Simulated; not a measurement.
# SrAlSiH: the cost of one run

Computed with an electronic-structure code (DFT PBE, scalar-relativistic, plane waves, PAW, unless a step's input says otherwise).

1 further run of the same task is left out (it didn't finish).

## (1) Starting point

Symmetry: P3m1, No. 156, trigonal system. The conventional cell has a = 4.229 Å, b = 4.229 Å, c = 4.965 Å, α = 90.00°, β = 90.00°, γ = 120.00°. Around Sr (site symmetry 3m) lie 3 H at 2.50 Å. Around Al (site symmetry 3m) lie 1 H at 1.75 Å and 3 Si at 2.49 Å. Si (site symmetry 3m) has 3 Al at 2.49 Å as nearest neighbours. H (site symmetry 3m) is surrounded by 1 Al at 1.75 Å and 3 Sr at 2.50 Å.

Coordinates:

```
CELL_PARAMETERS angstrom
4.22939 0.00000 0.00000
-2.11470 3.66276 0.00000
0.00000 0.00000 4.96478
ATOMIC_POSITIONS crystal
Sr 0.00000 0.00000 0.00018
Al 0.66667 0.33333 0.46043
Si 0.33333 0.66667 0.55473
H 0.66667 0.33333 0.10765
```

This is candidate A: structure listed in a database for this formula (P3m1, No. 156).

(A quick probe on a coarse mesh, which set the mesh and smearing, is not shown.)

## (3) Relaxing cell and atoms (candidate A)

input.yaml reads:

```yaml
crystal:
  lattice:
    - [4.229390708, 0.0, 0.0]
    - [-2.114695354, 3.6627597956, 0.0]
    - [0.0, 0.0, 4.964784]
  atoms:
    - { symbol: Sr, position: [0.0, 0.0, 0.000185] }
    - { symbol: Al, position: [0.66666667, 0.33333333, 0.460426] }
    - { symbol: Si, position: [0.33333333, 0.66666667, 0.554735] }
    - { symbol: H, position: [0.66666667, 0.33333333, 0.107654] }
basis:
  ecutwfc: 420
kpoints:
  mp_grid: { grid: [6, 6, 6] }
hamiltonian:
  xc: pbe
scf:
  occupations: { method: gaussian, width: 0.02 }
output:
  forces: true
  stress: true
  eigenvalues: true
relax:
  adjacent_minimum: "off"
  f_tol: 0.01
  max_steps: 80
  cell: { stress_tol: 0.05 }
```

Command:

```bash
dft run input.yaml --threads 1 --pin off --max-ram 2560MiB --backend cpu --events-out ev --progress --plain --runs-dir out
```

Q: Estimate wall time and peak memory on 1 thread of Arm Neoverse V2, shared host.

About 22 s, with a peak of 0.36 GiB.
